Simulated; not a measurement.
A relaxation of cell and atoms of AlBO3 on the sites of NaNbO3 (No. 148) with the program, at the level r2SCAN+rVV10. The starting cell comes from a relaxation with PBEsol.

```yaml
crystal:
  lattice:
    - [2.2749164996, 1.3134236534, 5.1856429484]
    - [-2.2749164996, 1.3134236534, 5.1856429484]
    - [0.0, -2.6268473068, 5.1856429484]
  atoms:
    - { symbol: Al, position: [0.6654507561, 0.6654507561, 0.6654507561] }
    - { symbol: Al, position: [0.3345492439, 0.3345492439, 0.3345492439] }
    - { symbol: B, position: [0.9248151021, 0.9248151021, 0.9248151021] }
    - { symbol: B, position: [0.0751848979, 0.0751848979, 0.0751848979] }
    - { symbol: O, position: [0.0670011399, 0.7626678423, 0.3764139585] }
    - { symbol: O, position: [0.7626678423, 0.3764139585, 0.0670011399] }
    - { symbol: O, position: [0.3764139585, 0.0670011399, 0.7626678423] }
    - { symbol: O, position: [0.9329988601, 0.2373321577, 0.6235860415] }
    - { symbol: O, position: [0.2373321577, 0.6235860415, 0.9329988601] }
    - { symbol: O, position: [0.6235860415, 0.9329988601, 0.2373321577] }
kpoints:
  mp_grid: { grid: [6, 6, 6] }
hamiltonian:
  xc: r2scan
  dispersion: rvv10
scf:
  occupations: { method: fermi_dirac, width: 0.03 }
relax:
  f_tol: 0.01
  cell: {}
  max_steps: 120
```

The trajectory has 9 recorded frames, each with fractional positions and then forces in eV/Å along x, y and z. The last, and any step after a large change of cell, is solved on a basis re-selected at its cell; pressure is positive in compression.

Step 1: energy 0.0 meV/atom from step 1, largest force component 0.266 eV/Å, pressure -2.57 GPa; a = 5.813 Å, b = 5.813 Å, c = 5.813 Å, α = 46.08°, β = 46.08°, γ = 46.08°
```
Al 0.6655 0.6655 0.6655     0.000   0.000  -0.009
Al 0.3345 0.3345 0.3345     0.000   0.000   0.009
B  0.9248 0.9248 0.9248     0.000   0.000  -0.266
B  0.0752 0.0752 0.0752     0.000   0.000   0.266
O  0.0670 0.7627 0.3764    -0.032   0.064  -0.119
O  0.7627 0.3764 0.0670     0.072  -0.004  -0.119
O  0.3764 0.0670 0.7627    -0.040  -0.060  -0.119
O  0.9330 0.2373 0.6236     0.032  -0.064   0.119
O  0.2373 0.6236 0.9330    -0.072   0.004   0.119
O  0.6236 0.9330 0.2373     0.040   0.060   0.119
```

Step 2: energy -5.5 meV/atom from step 1, largest force component 0.075 eV/Å, pressure -1.08 GPa; a = 5.585 Å, b = 5.585 Å, c = 5.585 Å, α = 47.93°, β = 47.93°, γ = 47.93°
```
Al 0.6654 0.6654 0.6654     0.000   0.000  -0.054
Al 0.3346 0.3346 0.3346     0.000   0.000   0.054
B  0.9199 0.9199 0.9199     0.000   0.000  -0.006
B  0.0801 0.0801 0.0801     0.000   0.000   0.006
O  0.0704 0.7660 0.3800    -0.008  -0.010  -0.075
O  0.7660 0.3800 0.0704    -0.004   0.012  -0.075
O  0.3800 0.0704 0.7660     0.012  -0.002  -0.075
O  0.9296 0.2340 0.6200     0.008   0.010   0.075
O  0.2340 0.6200 0.9296     0.004  -0.012   0.075
O  0.6200 0.9296 0.2340    -0.012   0.002   0.075
```

Step 3: energy -5.7 meV/atom from step 1, largest force component 0.062 eV/Å, pressure +0.34 GPa; a = 5.519 Å, b = 5.519 Å, c = 5.519 Å, α = 48.48°, β = 48.48°, γ = 48.48°
```
Al 0.6652 0.6652 0.6652     0.000   0.000  -0.062
Al 0.3348 0.3348 0.3348     0.000   0.000   0.062
B  0.9190 0.9190 0.9190     0.000   0.000  -0.031
B  0.0810 0.0810 0.0810     0.000   0.000   0.031
O  0.0706 0.7668 0.3811     0.002   0.001   0.013
O  0.7668 0.3811 0.0706     0.000  -0.002   0.013
O  0.3811 0.0706 0.7668    -0.002   0.001   0.013
O  0.9294 0.2332 0.6189    -0.002  -0.001  -0.013
O  0.2332 0.6189 0.9294     0.000   0.002  -0.013
O  0.6189 0.9294 0.2332     0.002  -0.001  -0.013
```

Step 4: energy -5.8 meV/atom from step 1, largest force component 0.047 eV/Å, pressure +0.05 GPa; a = 5.554 Å, b = 5.554 Å, c = 5.554 Å, α = 48.15°, β = 48.15°, γ = 48.15°
```
Al 0.6651 0.6651 0.6651     0.000   0.000  -0.047
Al 0.3349 0.3349 0.3349     0.000   0.000   0.047
B  0.9195 0.9195 0.9195     0.000   0.000   0.004
B  0.0805 0.0805 0.0805     0.000   0.000  -0.004
O  0.0701 0.7663 0.3807     0.000   0.008   0.012
O  0.7663 0.3807 0.0701     0.007  -0.004   0.012
O  0.3807 0.0701 0.7663    -0.007  -0.004   0.012
O  0.9299 0.2337 0.6193     0.000  -0.008  -0.012
O  0.2337 0.6193 0.9299    -0.007   0.004  -0.012
O  0.6193 0.9299 0.2337     0.007   0.004  -0.012
```

Step 5 (rejected): energy -5.8 meV/atom from step 1, largest force component 0.045 eV/Å, pressure -0.20 GPa; a = 5.549 Å, b = 5.549 Å, c = 5.549 Å, α = 48.19°, β = 48.19°, γ = 48.19°
```
Al 0.6648 0.6648 0.6648     0.000   0.000  -0.028
Al 0.3352 0.3352 0.3352     0.000   0.000   0.028
B  0.9194 0.9194 0.9194     0.000   0.000  -0.028
B  0.0806 0.0806 0.0806     0.000   0.000   0.028
O  0.0699 0.7665 0.3813    -0.007   0.045  -0.038
O  0.7665 0.3813 0.0699     0.043  -0.017  -0.038
O  0.3813 0.0699 0.7665    -0.036  -0.028  -0.038
O  0.9301 0.2335 0.6187     0.007  -0.045   0.038
O  0.2335 0.6187 0.9301    -0.043   0.017   0.038
O  0.6187 0.9301 0.2335     0.036   0.028   0.038
```

Step 6: energy -5.8 meV/atom from step 1, largest force component 0.033 eV/Å, pressure -0.04 GPa; a = 5.553 Å, b = 5.553 Å, c = 5.553 Å, α = 48.16°, β = 48.16°, γ = 48.16°
```
Al 0.6650 0.6650 0.6650     0.000   0.000  -0.033
Al 0.3350 0.3350 0.3350     0.000   0.000   0.033
B  0.9195 0.9195 0.9195     0.000   0.000  -0.002
B  0.0805 0.0805 0.0805     0.000   0.000   0.002
O  0.0701 0.7664 0.3807    -0.002   0.008   0.000
O  0.7664 0.3807 0.0701     0.008  -0.002   0.000
O  0.3807 0.0701 0.7664    -0.006  -0.006   0.000
O  0.9299 0.2336 0.6193     0.002  -0.008   0.000
O  0.2336 0.6193 0.9299    -0.008   0.002   0.000
O  0.6193 0.9299 0.2336     0.006   0.006   0.000
```

Step 7: energy -5.8 meV/atom from step 1, largest force component 0.004 eV/Å, pressure -0.03 GPa; a = 5.549 Å, b = 5.549 Å, c = 5.549 Å, α = 48.21°, β = 48.21°, γ = 48.21°
```
Al 0.6645 0.6645 0.6645     0.000   0.000   0.002
Al 0.3355 0.3355 0.3355     0.000   0.000  -0.002
B  0.9194 0.9194 0.9194     0.000   0.000   0.002
B  0.0806 0.0806 0.0806     0.000   0.000  -0.002
O  0.0699 0.7666 0.3809     0.002  -0.002   0.004
O  0.7666 0.3809 0.0699    -0.002  -0.001   0.004
O  0.3809 0.0699 0.7666     0.001   0.002   0.004
O  0.9301 0.2334 0.6191    -0.002   0.002  -0.004
O  0.2334 0.6191 0.9301     0.002   0.001  -0.004
O  0.6191 0.9301 0.2334    -0.001  -0.002  -0.004
```

Step 8: energy -5.9 meV/atom from step 1, largest force component 0.001 eV/Å, pressure 0.00 GPa; a = 5.548 Å, b = 5.548 Å, c = 5.548 Å, α = 48.21°, β = 48.21°, γ = 48.21°
```
Al 0.6645 0.6645 0.6645     0.000   0.000   0.000
Al 0.3355 0.3355 0.3355     0.000   0.000   0.000
B  0.9193 0.9193 0.9193     0.000   0.000   0.000
B  0.0807 0.0807 0.0807     0.000   0.000   0.000
O  0.0699 0.7666 0.3809     0.000  -0.001   0.000
O  0.7666 0.3809 0.0699    -0.001   0.000   0.000
O  0.3809 0.0699 0.7666     0.000   0.000   0.000
O  0.9301 0.2334 0.6191     0.000   0.001   0.000
O  0.2334 0.6191 0.9301     0.001   0.000   0.000
O  0.6191 0.9301 0.2334     0.000   0.000   0.000
```

Step 9: energy -5.5 meV/atom from step 1, largest force component 0.001 eV/Å, pressure +0.04 GPa; a = 5.548 Å, b = 5.548 Å, c = 5.548 Å, α = 48.21°, β = 48.21°, γ = 48.21°
```
Al 0.6645 0.6645 0.6645     0.000   0.000   0.000
Al 0.3355 0.3355 0.3355     0.000   0.000   0.000
B  0.9193 0.9193 0.9193     0.000   0.000   0.000
B  0.0807 0.0807 0.0807     0.000   0.000   0.000
O  0.0699 0.7666 0.3809     0.000  -0.001   0.000
O  0.7666 0.3809 0.0699    -0.001   0.000   0.000
O  0.3809 0.0699 0.7666     0.001   0.001   0.000
O  0.9301 0.2334 0.6191     0.000   0.001   0.000
O  0.2334 0.6191 0.9301     0.001   0.000   0.000
O  0.6191 0.9301 0.2334    -0.001  -0.001   0.000
```

The walk took 8 steps and changed the volume by -6.4 %. The last SCF, on a fresh basis, lies 5.5 meV an atom below the first. Final cell: the symmetry is R-3 (No. 148, trigonal); a = 4.532 Å, c = 14.677 Å in the conventional setting, 8.70 Å³ an atom. Around Al lie 6 O at 1.89–1.91 Å; around B lie 3 O at 1.40 Å; around O lie 1 B at 1.40 Å and 2 Al at 1.89–1.91 Å.

Run as `dft run input.yaml --threads 4 --pin off --max-ram 4608MiB --backend cpu --events-out ev --progress --plain --runs-dir out`.

Question: It ran on 4 threads of Intel(R) Xeon(R) Processor @ 2.50GHz (Skylake/Cascade Lake) (shared host). About how long did it take, and how much host memory at the peak?

Answer: About 2.4 min, with a peak of 1 GiB.

Simulation only: spin-unpolarised, and no claim that this is the phase found in nature.
